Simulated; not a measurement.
## Calculated Bi-209 NMR of the central transition for BaBiO₃

Cell: a COD entry, ions relaxed with PBE at fixed cell.

Space group C2/m (No. 12); a = 10.6206, b = 6.1322, c = 6.1851 Å, β = 125.39°.

| site | Wyckoff | site symmetry | x | y | z |
| --- | --- | --- | --- | --- | --- |
| Ba | 4i | m | 0.2493 | 0.0000 | 0.7411 |
| Bi3 | 2a | 2/m | 0.0000 | 0.0000 | 0.0000 |
| Bi4 | 2d | 2/m | 0.5000 | 0.0000 | 0.5000 |
| O5 | 4i | m | 0.2593 | 0.0000 | 0.1786 |
| O7 | 8j | 1 | 0.4550 | 0.7564 | 0.6949 |

One atom of each set is listed; the run and its k-mesh use a cell of 10 atoms with edges of 6.13, 6.13, 6.19 Å.

All values are calculated (DFT, LDA, plane waves and PAW, scalar-relativistic, 420 eV cutoff, Γ-centred 9×9×9 k-points, Fermi–Dirac smearing 0.05 eV), not measured.

Bi-209 has I = 9/2 and Q = -516.0 mb (Pyykkö 2018); at 11.7 T its Larmor frequency is ν₀ = 81.5 MHz (from the bare nuclear moment; shielding lowers the observed one by a per cent or two). Only the quadrupole interaction is simulated: positions count from each site's isotropic chemical shift, and shift anisotropy, dipolar and J coupling are left out.

The Bi sites: Bi3 (1 atom; 6 O at 2.28–2.30 Å); Bi4 (1 atom; 6 O at 2.14–2.15 Å).

Fitted components of the simulated spectrum:

```tsv
component	|C_Q| (MHz)	η
A	20.3	0.03
B	24.5	0.30
```

Task: Which site most likely gives which component?

Result: By the calculation, A is Bi4, B is Bi3. Like point charges on the first shell alone (each adding as 1/d³) would give the same order.

Spin–orbit coupling is left out, which by the program's warning shifts gradients at and beside heavy atoms such as Bi by some per cent, and by up to a factor of two. Newer work puts Q(²⁰⁹Bi) near −420 mb, which would lower these couplings by about a fifth. With a gap of 0.14 eV under a smearing of 0.05 eV the band edges are partly filled, so small gradients can hang on the smearing and the k-mesh.

The run behind this (10 atoms in its input) took 13 s on 4 threads of AMD EPYC 9R45 (Zen 5), with a peak memory of 1.5 GiB. Launch command: `dft run input.yaml --threads 4 --pin off --max-ram 8192MiB --backend cpu --events-out ev --progress --plain --runs-dir out`. The host was shared, and the program was a development build.
